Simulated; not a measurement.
**Is this YAl3 structure a true minimum?**

It comes from a database structure that was distorted and then relaxed.

Method: DFT PBE, scalar-relativistic, plane waves, PAW. Plane waves to 420 eV, a k mesh through Γ of 12×12×12 on the computed 4-atom cell and Gaussian smearing (0.10 eV); no spin polarisation.

The cell below (4 atoms, space group Pm-3m (No. 221)) is relaxed within its symmetry.

```
Y Al
1.0
     4.25995    0.00000    0.00000
     0.00000    4.25995    0.00000
     0.00000    0.00000    4.25995
Y Al
1 3
Cartesian
  2.1300 2.1300 2.1300
  2.1300 0.0000 0.0000
  0.0000 0.0000 2.1300
  0.0000 2.1300 0.0000
```

For the test a repeat of it with 8 atoms (edges 4.26, 4.26, 8.52 Å) was strained at random (σ = 1.5 % a component), the atoms were moved at random (σ = 0.05 Å), and all was relaxed again on a coarse 6×6×4 mesh (in the run’s order of axes) with 0.20 eV smearing, with no symmetry imposed.

Problem. Is the structure stable against such a distortion?

Solution. It returns, within 1 meV/atom of the unmoved cell on that mesh and with the same symmetry when read at 0.1 Å (P4/mmm at 0.01 Å, so small strains and shifts remain). So it is stable against the distortions that fit this cell and that this random move excites. Modes that don't fit the cell aren't tested.

Wall times, where recorded: PBE single point (8 atoms), 15 s; PBE cell relaxation (2 runs, 4 to 8 atoms), 45 s to 5.4 min each. They ran on one thread of AMD EPYC (Zen 3). The times give a sense of scale, and aren't a controlled comparison. The hosts were shared, and the program was a development build.
